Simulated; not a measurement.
Elements on the sites of an ideal zinc blende lattice, at a guessed lattice constant:

```xyz
24
Lattice="-5.2770 -5.2770 0.0000 0.0000 5.2770 5.2770 -5.2770 5.2770 -5.2770" Properties=species:S:1:pos:R:3 pbc="T T T"
Be    0.0000    2.6385    2.6385
S    -6.5962    3.9578   -3.9577
S    -9.2347    1.3193   -3.9577
S    -6.5962    1.3192   -1.3192
S    -3.9577    3.9577   -1.3192
S    -3.9577    1.3192    1.3192
S    -1.3192    3.9577    1.3192
S    -6.5962    6.5963   -1.3192
S    -9.2347    3.9578   -1.3192
S    -6.5962    3.9577    1.3192
S    -3.9577    6.5962    1.3192
S    -3.9577   -1.3192   -1.3192
S    -1.3192    1.3192   -1.3192
Zn   -2.6385   -2.6385    0.0000
Zn    0.0000    0.0000    0.0000
Zn   -7.9155    0.0001   -2.6385
Zn   -5.2770    2.6385   -2.6385
Zn   -2.6385    0.0000    2.6385
Zn   -7.9155    2.6385    0.0000
Zn   -5.2770    5.2770    0.0000
Zn   -5.2770    2.6384    2.6385
Zn   -2.6385    5.2769    2.6385
Cd   -5.2770   -0.0001    0.0000
Cd   -2.6385    2.6384    0.0000
```

Cell and atoms were relaxed without symmetry on coarser meshes and computed once more. Method: DFT PBE, scalar-relativistic, plane waves, PAW.

Settings: cutoff 420 eV, Γ-centred mesh 4×4×3 on the computed 24-atom cell, Gaussian smearing of 0.02 eV; no spin polarisation.

The relaxation ran on 2×2×2 (shifted) and then 3×3×2 k points with a smearing of 0.1 eV, from sites shaken by 0.02 Å.

Task: What does the relaxation give?

Result: A volume of 20.53 Å³/atom and a gap on the mesh of 1.87 eV. It lies 0.79 eV/atom below the elements' standard states (static lattices, no corrections for gases). The atoms leave their sites by 0.12 Å (root mean square) and 0.35 Å at most, and the cell stretches by up to 0.3 % at fixed volume.

```xyz
24
Lattice="-5.4635 -5.4571 0.0002 -0.0038 5.4608 5.4903 -5.4826 5.4764 -5.5022" Properties=species:S:1:pos:R:3 pbc="T T T"
Be   -5.4595    8.1859   -2.6883
S    -6.8572    4.1194   -4.1515
S    -9.6999    1.5008   -4.0857
S    -6.9242    1.4449   -1.4665
S    -4.1799    4.1867   -1.4668
S    -4.0894    1.3584    1.5421
S    -1.2319    3.9607    1.6585
S    -6.7551    6.9165   -1.4374
S    -9.6578    4.0183   -1.4368
S    -6.8880    4.1493    1.3271
S    -4.0775    6.7995    1.3809
S    -4.0535    4.0251    4.0372
S    -6.7649    1.3170    4.0373
Zn   -8.2121    8.1989   -0.0237
Zn  -10.9378    5.4757   -0.0232
Zn   -8.2833    0.0895   -2.8296
Zn   -5.4822    2.7489   -2.8052
Zn   -8.1812    5.4458   -2.6903
Zn   -8.2567    2.7545   -0.0270
Zn   -5.4885    5.5203   -0.0267
Zn   -5.5147    2.7764    2.7026
Zn   -2.7017    5.4241    2.7531
Cd   -5.4960   -0.0195    0.0131
Cd   -2.7106    2.7634    0.0120
```

An odd mesh misses points on the zone edge, so a gap read on it can be too wide.

Cost: 2 runs of about 12 core-minutes in all (earlier runs that led there not counted), on Arm Neoverse V1 (shared hosts).